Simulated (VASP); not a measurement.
# Mg2Ge in VASP: how settings move the PBE single point

The PBE single point of antifluorite Mg2Ge, under -4.2 % equal strain in all directions is repeated with altered inputs. Which of them can be trusted?

Program: VASP 6.6.1. PAW datasets, plane waves. No spin polarisation and no zero-point or thermal motion.

### 1 Starting point

The cell comes from an earlier relaxation with r2SCAN in another program.

The symmetry is Fm-3m (No. 225, cubic); a = 6.102 Å in the conventional setting, 18.93 Å³ an atom. Ge has 8 Mg at 2.64 Å; Mg has 4 Ge at 2.64 Å.

Coordinates:

```
CELL_PARAMETERS angstrom
0.00000 3.05100 3.05100
3.05100 0.00000 3.05100
3.05100 3.05100 0.00000
ATOMIC_POSITIONS crystal
Ge 0.00000 0.00000 0.00000
Mg 0.25000 0.25000 0.25000
Mg 0.75000 0.75000 0.75000
```

### 2 The reference run

Input file INCAR:

```
ENCUT = 520.000000
SIGMA = 0.020000
EDIFF = 1.00e-07
GGA = PE
PREC = Accurate
IBRION = -1
ISIF = 2
ISMEAR = -1
NBANDS = 16
NELM = 120
NSW = 0
LASPH = .TRUE.
LCHARG = .FALSE.
LWAVE = .FALSE.
LREAL = .FALSE.
```

Input file KPOINTS:

```
KPOINTS created by Atomic Simulation Environment
0
Gamma
8 8 8
0 0 0
```

Input file POSCAR:

```
Ge Mg
 1.0000000000000000
     0.0000000000000000    3.0510025353999999    3.0510025353999999
     3.0510025353999999    0.0000000000000000    3.0510025353999999
     3.0510025353999999    3.0510025353999999    0.0000000000000000
 Ge  Mg
   1   2
Cartesian
  0.0000000000000000  0.0000000000000000  0.0000000000000000
  1.5255012676999999  1.5255012676999999  1.5255012676999999
  4.5765038030999996  4.5765038030999996  4.5765038030999996
```

A file KPOINTS_OPT adds named points for the levels; it doesn't enter the self-consistent loop.

Potentials: the recommended PBE PAW datasets, 18 valence electrons.

The run is started by

```sh
$ mpirun -np 1 vasp_std
```

The closing lines of the self-consistent loop in OSZICAR:

```text
DAV:  11    -0.809746379280E+01   -0.39057E-05   -0.18362E-05  1088   0.529E-02    0.686E-03
DAV:  12    -0.809746346447E+01    0.32833E-06   -0.43656E-06  1216   0.198E-02    0.905E-04
DAV:  13    -0.809746349178E+01   -0.27314E-07   -0.28818E-07  1104   0.340E-03
   1 F= -.80974635E+01 E0= -.80972937E+01  d E =-.339638E-03
```

It took 10 s on 1 MPI rank of Intel Xeon 6975P-C, shared host; peak memory 0.19 GiB.

Values of the reference: energy (σ→0) -8.0973 eV, pressure 10.26 GPa, gap on the mesh 0.01 eV.

### 3 Variant 1

INCAR, as its differences from that of step 2:

```diff
@@ -4,3 +4,2 @@
 GGA = PE
-PREC = Accurate
 IBRION = -1
@@ -15 +14,3 @@
 LREAL = .FALSE.
+PREC = Normal
+ALGO = All
```

KPOINTS is that of step 2.

POSCAR is that of step 2.

The run is started by

```sh
$ mpirun -np 1 vasp_std
```

Standard output, without the iteration lines:

```text
POSCAR found type information on POSCAR GeMg
 POSCAR found :  2 types and       3 ions
 LDA part: xc-table for (Slater+PW92), standard interpolation
 POSCAR, INCAR and KPOINTS ok, starting setup
 FFT: planning ... GRIDC
 FFT: planning ... GRID_SOFT
 FFT: planning ... GRID
 WAVECAR not read
 entering main loop
 gam= 0.000 g(H,U,f)=  0.725E+00 0.459E+00 0.132E-07 ort(H,U,f) = 0.000E+00 0.000E+00 0.000E+00
 gam= 0.000 trial= 0.400  step=  0.5007 mean=  0.4000
 gam= 0.374 g(H,U,f)=  0.387E+00 0.562E-01 0.557E-05 ort(H,U,f) =-0.153E+00 0.155E+00 0.155E-04
 gam= 0.374 trial= 0.410  step=  0.3158 mean=  0.4101
 gam= 0.104 g(H,U,f)=  0.313E-01 0.146E-01 0.528E-04 ort(H,U,f) =-0.585E-01 0.593E-01 0.222E-03
 gam= 0.104 trial= 0.401  step=  0.8627 mean=  0.4006
 gam= 0.182 g(H,U,f)=  0.760E-02 0.730E-03 0.500E-04 ort(H,U,f) =-0.498E-02 0.437E-02 0.338E-03
 gam= 0.182 trial= 0.447  step=  0.8597 mean=  0.4468
 gam= 0.137 g(H,U,f)=  0.113E-02 0.236E-04 0.865E-07 ort(H,U,f) =-0.472E-04-0.267E-04-0.588E-05
 gam= 0.137 trial= 0.488  step=  0.7251 mean=  0.4881
 gam= 0.163 g(H,U,f)=  0.183E-03 0.425E-05 0.194E-06 ort(H,U,f) =-0.119E-04-0.160E-05-0.109E-05
 gam= 0.163 trial= 0.512  step=  0.7157 mean=  0.5118
 gam= 0.286 g(H,U,f)=  0.504E-04 0.309E-05 0.131E-06 ort(H,U,f) =-0.590E-05 0.334E-05 0.133E-07
 gam= 0.286 trial= 0.532  step=  0.4839 mean=  0.5322
 gam= 0.229 g(H,U,f)=  0.122E-04 0.978E-07 0.589E-08 ort(H,U,f) =-0.316E-05 0.345E-06 0.286E-07
 gam= 0.229 trial= 0.527  step=  0.6517 mean=  0.5274
 gam= 0.156 g(H,U,f)=  0.184E-05 0.645E-07 0.601E-08 ort(H,U,f) =-0.349E-07 0.165E-06 0.125E-07
 gam= 0.156 trial= 0.540  step=  0.7529 mean=  0.5398
 gam= 0.221 g(H,U,f)=  0.414E-06 0.820E-08 0.869E-09 ort(H,U,f) =-0.226E-07 0.311E-07 0.303E-08
 gam= 0.221 trial= 0.561  step=  0.7534 mean=  0.5611
 gam= 0.317 g(H,U,f)=  0.131E-06 0.366E-08 0.138E-10 ort(H,U,f) =-0.516E-07-0.341E-08-0.194E-09
 gam= 0.317 trial= 0.580  step=  0.3192 mean=  0.5804
 gam= 0.000 g(H,U,f)=  0.422E-07 0.110E-08 0.439E-11 ort(H,U,f) = 0.518E-07 0.135E-08-0.269E-10
 gam= 0.000 trial= 0.554  step=  0.3482 mean=  0.5542
 final diagonalization occupied
```

OSZICAR:

```text
N       E                     dE             d eps       ncg     rms           ort
DAV:   1     0.909904408904E+02    0.90990E+02   -0.86295E+03   464   0.235E+03
DAV:   2     0.292404890889E+01   -0.88066E+02   -0.84432E+02   464   0.446E+02
DAV:   3    -0.827228819284E+01   -0.11196E+02   -0.11164E+02   464   0.895E+01
DAV:   4    -0.857273439480E+01   -0.30045E+00   -0.30042E+00   464   0.150E+01
DAV:   5    -0.857892924925E+01   -0.61949E-02   -0.61948E-02   464   0.240E+00
SDA:   6    -0.770724968792E+01    0.87168E+00   -0.61948E-02   464   0.118E+01   0.000E+00
CGA:   7    -0.800364659698E+01   -0.29640E+00   -0.29636E+00   464   0.443E+00   0.186E-02
CGA:   8    -0.807360643651E+01   -0.69960E-01   -0.70093E-01   464   0.459E-01   0.107E-02
CGA:   9    -0.809344719774E+01   -0.19841E-01   -0.19865E-01   464   0.838E-02  -0.279E-03
CGA:  10    -0.809700808528E+01   -0.35609E-02   -0.35782E-02   464   0.115E-02  -0.798E-04
CGA:  11    -0.809741908580E+01   -0.41100E-03   -0.41273E-03   464   0.187E-03  -0.146E-04
CGA:  12    -0.809748503870E+01   -0.65953E-04   -0.66212E-04   464   0.536E-04  -0.254E-05
CGA:  13    -0.809749790859E+01   -0.12870E-04   -0.12802E-04   464   0.123E-04  -0.278E-05
CGA:  14    -0.809750171113E+01   -0.38025E-05   -0.37937E-05   464   0.191E-05   0.143E-06
CGA:  15    -0.809750243984E+01   -0.72872E-06   -0.72806E-06   464   0.423E-06   0.115E-07
CGA:  16    -0.809750259534E+01   -0.15549E-06   -0.16037E-06   464   0.134E-06  -0.552E-07
SDA:  17    -0.809750260689E+01   -0.11552E-07   -0.18645E-07   464   0.433E-07   0.531E-07
   1 F= -.80975026E+01 E0= -.80973328E+01  d E =-.339600E-03
```

From OUTCAR:

```text
k-points           NKPTS =     29   k-points in BZ     NKDIM =     29   number of bands    NBANDS=     16

   NELECT =      18.0000    total number of electrons

   dimension x,y,z NGX =    24 NGY =   24 NGZ =   24
   dimension x,y,z NGXF=    48 NGYF=   48 NGZF=   48

  energy-cutoff  :      520.00
  volume of cell :       56.80
      direct lattice vectors                 reciprocal lattice vectors
     0.000000000  3.051002535  3.051002535    -0.163880559  0.163880559  0.163880559
     3.051002535  0.000000000  3.051002535     0.163880559 -0.163880559  0.163880559
     3.051002535  3.051002535  0.000000000     0.163880559  0.163880559 -0.163880559

 k-points in reciprocal lattice and weights: KPOINTS created by Atomic Simulation Env
   0.00000000  0.00000000  0.00000000       0.002
   0.12500000  0.00000000  0.00000000       0.016
   0.25000000  0.00000000  0.00000000       0.016
   0.37500000  0.00000000  0.00000000       0.016
   0.50000000  0.00000000  0.00000000       0.008
   0.12500000  0.12500000  0.00000000       0.012
   0.25000000  0.12500000  0.00000000       0.047
   0.37500000  0.12500000  0.00000000       0.047
[... 21 more k-points ...]

 E-fermi :   4.3968

 k-point     1 :       0.0000    0.0000    0.0000
  band No.  band energies     occupation
      1     -19.2631      2.00000
      2     -19.2631      2.00000
      3     -19.2631      2.00000
      4     -19.2378      2.00000
      5     -19.2378      2.00000
      6      -5.9720      2.00000
      7       4.3911      1.13871
      8       4.3911      1.13849
      9       4.3911      1.13848
     10       6.2294      0.00000
     11       7.5272      0.00000
     12       7.5272      0.00000
     13       7.5272      0.00000
     14      10.7635      0.00000
     15      10.7635      0.00000
     16      11.9258      0.00000

 k-point     2 :       0.1250    0.0000    0.0000
  band No.  band energies     occupation
      1     -19.2631      2.00000
      2     -19.2628      2.00000
      3     -19.2628      2.00000
      4     -19.2378      2.00000
      5     -19.2378      2.00000
      6      -5.8221      2.00000
      7       3.0468      2.00000
      8       4.2253      1.99962
      9       4.2253      1.99962
     10       6.6748      0.00000
     11       7.8270      0.00000
     12       7.8270      0.00000
     13       8.2272      0.00000
     14       9.9580      0.00000
     15       9.9580      0.00000
     16      11.5684      0.00000

 k-point     3 :       0.2500    0.0000    0.0000
  band No.  band energies     occupation
      1     -19.2630      2.00000
      2     -19.2622      2.00000
      3     -19.2622      2.00000
      4     -19.2377      2.00000
      5     -19.2377      2.00000
      6      -5.3986      2.00000
      7       1.2160      2.00000
      8       3.9207      2.00000
      9       3.9207      2.00000
     10       6.3915      0.00000
     11       7.9253      0.00000
     12       7.9253      0.00000
     13       9.8003      0.00000
     14       9.9988      0.00000
     15       9.9988      0.00000
     16      11.0895      0.00000

[... the tables of k-points 4 to 29 left out ...]

  Total        3.6451632      3.6451632      3.6451632     -0.0000000      0.0000000     -0.0000000
  in kB      102.8181668    102.8181668    102.8181668     -0.0000000      0.0000000     -0.0000000
  external PRESSURE =     102.8181668 kB  Pullay stress =       0.0000000 kB

 POSITION                                       TOTAL-FORCE (eV/Angst)
 -----------------------------------------------------------------------------------
      0.00000      0.00000      0.00000        -0.000000      0.000000     -0.000000
      1.52550      1.52550      1.52550         0.000000      0.000000      0.000000
      4.57650      4.57650      4.57650        -0.000000     -0.000000     -0.000000
 -----------------------------------------------------------------------------------
    total drift:                               -0.000000      0.000000      0.000000

  FREE ENERGIE OF THE ION-ELECTRON SYSTEM (eV)
  ---------------------------------------------------
  free  energy   TOTEN  =        -8.0975026069 eV

  energy  without entropy=       -8.0971630065  energy(sigma->0) =       -8.09733281
```

It took 9.1 s on 1 MPI rank of Intel Xeon 6975P-C, shared host; peak memory 0.17 GiB.

Changed: PREC = Normal, ALGO = All. VASP runs to the end. Against the reference the energy moves by less than 0.1 meV/atom.

### 4 Variant 2

INCAR, as its differences from that of step 2:

```diff
@@ -8,3 +8,2 @@
 ISMEAR = -1
-NBANDS = 16
 NELM = 120
@@ -15 +14,3 @@
 LREAL = .FALSE.
+IVDW = 11
+NBANDS = 10
```

KPOINTS is that of step 2.

POSCAR is that of step 2.

The run is started by

```sh
$ mpirun -np 1 vasp_std
```

Standard output, without the iteration lines:

```text
POSCAR found type information on POSCAR GeMg
 POSCAR found :  2 types and       3 ions
 LDA part: xc-table for (Slater+PW92), standard interpolation
 POSCAR, INCAR and KPOINTS ok, starting setup
 FFT: planning ... GRIDC
 FFT: planning ... GRID_SOFT
 FFT: planning ... GRID
 WAVECAR not read
 entering main loop
 -----------------------------------------------------------------------------
|                                                                             |
|           W    W    AA    RRRRR   N    N  II  N    N   GGGG   !!!           |
|           W    W   A  A   R    R  NN   N  II  NN   N  G    G  !!!           |
|           W    W  A    A  R    R  N N  N  II  N N  N  G       !!!           |
|           W WW W  AAAAAA  RRRRR   N  N N  II  N  N N  G  GGG   !            |
|           WW  WW  A    A  R   R   N   NN  II  N   NN  G    G                |
|           W    W  A    A  R    R  N    N  II  N    N   GGGG   !!!           |
|                                                                             |
|     Your highest band is occupied at some k-points! Unless you are          |
|     performing a calculation for an insulator or semiconductor, without     |
|     unoccupied bands, you have included TOO FEW BANDS!! Please increase     |
|     the parameter NBANDS in file INCAR to ensure that the highest band      |
|     is unoccupied at all k-points. It is always recommended to include      |
|     a few unoccupied bands to accelerate the convergence of                 |
|     molecular-dynamics runs (even for insulators or semiconductors),        |
|     since the presence of unoccupied bands improves wavefunction            |
|     prediction and helps to suppress 'band-crossings'.                      |
|                                                                             |
 -----------------------------------------------------------------------------
```

OSZICAR:

```text
N       E                     dE             d eps       ncg     rms          rms(c)
DAV:   1     0.779601988801E+02    0.77960E+02   -0.96027E+03   588   0.320E+03
DAV:   2     0.594837179769E+00   -0.77365E+02   -0.76114E+02   586   0.446E+02
DAV:   3    -0.826414139259E+01   -0.88590E+01   -0.84476E+01   638   0.105E+02
DAV:   4    -0.857269242218E+01   -0.30855E+00   -0.30838E+00   650   0.206E+01
DAV:   5    -0.857887366054E+01   -0.61812E-02   -0.61799E-02   668   0.330E+00    0.352E+00
DAV:   6    -0.818978967958E+01    0.38908E+00   -0.66616E-01   608   0.549E+00    0.192E+00
DAV:   7    -0.809707442287E+01    0.92715E-01   -0.35980E-01   630   0.495E+00    0.517E-01
DAV:   8    -0.809744273566E+01   -0.36831E-03   -0.16353E-02   648   0.269E+00    0.132E-01
DAV:   9    -0.809747063287E+01   -0.27897E-04   -0.10971E-03   652   0.711E-01    0.379E-02
DAV:  10    -0.809746179398E+01    0.88389E-05   -0.13917E-04   614   0.164E-01    0.107E-02
DAV:  11    -0.809746375615E+01   -0.19622E-05   -0.14357E-05   648   0.784E-02    0.437E-03
DAV:  12    -0.809746359634E+01    0.15981E-06   -0.56624E-06   624   0.214E-02    0.135E-03
DAV:  13    -0.809746346485E+01    0.13149E-06   -0.23788E-07   534   0.617E-03    0.357E-04
DAV:  14    -0.809746345649E+01    0.83587E-08   -0.81321E-09   310   0.116E-03
   1 F= -.88971273E+01 E0= -.88969575E+01  d E =-.339603E-03
```

Parts of OUTCAR:

```text
k-points           NKPTS =     29   k-points in BZ     NKDIM =     29   number of bands    NBANDS=     10

   NELECT =      18.0000    total number of electrons

   dimension x,y,z NGX =    32 NGY =   32 NGZ =   32
   dimension x,y,z NGXF=    64 NGYF=   64 NGZF=   64

  energy-cutoff  :      520.00
  volume of cell :       56.80
      direct lattice vectors                 reciprocal lattice vectors
     0.000000000  3.051002535  3.051002535    -0.163880559  0.163880559  0.163880559
     3.051002535  0.000000000  3.051002535     0.163880559 -0.163880559  0.163880559
     3.051002535  3.051002535  0.000000000     0.163880559  0.163880559 -0.163880559

 k-points in reciprocal lattice and weights: KPOINTS created by Atomic Simulation Env
   0.00000000  0.00000000  0.00000000       0.002
   0.12500000  0.00000000  0.00000000       0.016
   0.25000000  0.00000000  0.00000000       0.016
   0.37500000  0.00000000  0.00000000       0.016
   0.50000000  0.00000000  0.00000000       0.008
   0.12500000  0.12500000  0.00000000       0.012
   0.25000000  0.12500000  0.00000000       0.047
   0.37500000  0.12500000  0.00000000       0.047
[... 21 more k-points ...]

 E-fermi :   4.3967

 k-point     1 :       0.0000    0.0000    0.0000
  band No.  band energies     occupation
      1     -19.2630      2.00000
      2     -19.2630      2.00000
      3     -19.2630      2.00000
      4     -19.2377      2.00000
      5     -19.2377      2.00000
      6      -5.9719      2.00000
      7       4.3911      1.13866
      8       4.3912      1.13845
      9       4.3912      1.13845
     10       6.2294      0.00000

 k-point     2 :       0.1250    0.0000    0.0000
  band No.  band energies     occupation
      1     -19.2630      2.00000
      2     -19.2627      2.00000
      3     -19.2627      2.00000
      4     -19.2377      2.00000
      5     -19.2377      2.00000
      6      -5.8221      2.00000
      7       3.0468      2.00000
      8       4.2253      1.99962
      9       4.2253      1.99962
     10       6.6748      0.00000

 k-point     3 :       0.2500    0.0000    0.0000
  band No.  band energies     occupation
      1     -19.2629      2.00000
      2     -19.2621      2.00000
      3     -19.2621      2.00000
      4     -19.2376      2.00000
      5     -19.2376      2.00000
      6      -5.3986      2.00000
      7       1.2160      2.00000
      8       3.9207      2.00000
      9       3.9207      2.00000
     10       6.3915      0.00000

 k-point     4 :       0.3750    0.0000    0.0000
  band No.  band energies     occupation
      1     -19.2628      2.00000
      2     -19.2614      2.00000
      3     -19.2614      2.00000
      4     -19.2374      2.00000
      5     -19.2374      2.00000
      6      -4.8233      2.00000
      7      -0.2658      2.00000
      8       3.6930      2.00000
      9       3.6930      2.00000
     10       6.1133      0.00000

[... the tables of k-points 5 to 29 left out ...]

  Total       2.63254     2.63254     2.63254    -0.00000     0.00000    -0.00000
  in kB      74.25537    74.25537    74.25537    -0.00000     0.00000    -0.00000
  external pressure =       74.26 kB  Pullay stress =        0.00 kB

 POSITION                                       TOTAL-FORCE (eV/Angst)
 -----------------------------------------------------------------------------------
      0.00000      0.00000      0.00000         0.000000      0.000000      0.000000
      1.52550      1.52550      1.52550         0.000000      0.000000      0.000000
      4.57650      4.57650      4.57650        -0.000000     -0.000000     -0.000000
 -----------------------------------------------------------------------------------
    total drift:                                0.000000     -0.000000      0.000000

  FREE ENERGIE OF THE ION-ELECTRON SYSTEM (eV)
  ---------------------------------------------------
  free  energy   TOTEN  =        -8.8971272626 eV

  energy  without entropy=       -8.8967876593  energy(sigma->0) =       -8.89695746
```

It took 7.3 s on 1 MPI rank of Intel Xeon 6975P-C, shared host; peak memory 0.19 GiB.

Changed: IVDW = 11, NBANDS = 10. VASP runs to the end. Its total energy is on another scale than the reference's; the pressure goes from 10.3 to 7.4 GPa. The dispersion term adds attraction between the atoms and leaves the bands as they are.

### 5 Side by side

| run | changed | ending | energy change (meV/atom) | pressure (GPa) | gap on the mesh (eV; negative: overlap) | electronic steps | time | usable |
| --- | --- | --- | --- | --- | --- | --- | --- | --- |
| ref. | – | converged | 0 | 10.3 | 0.01 | 13 | 10 s | yes |
| 1 | PREC = Normal, ALGO = All | converged | 0.0 | 10.3 | 0.01 | 17 | 9.1 s | yes |
| 2 | IVDW = 11, NBANDS = 10 | converged | – | 7.4 | 0.01 | 14 | 7.3 s | yes |

**Reading.** Of 2 altered inputs, 2 gave usable results.
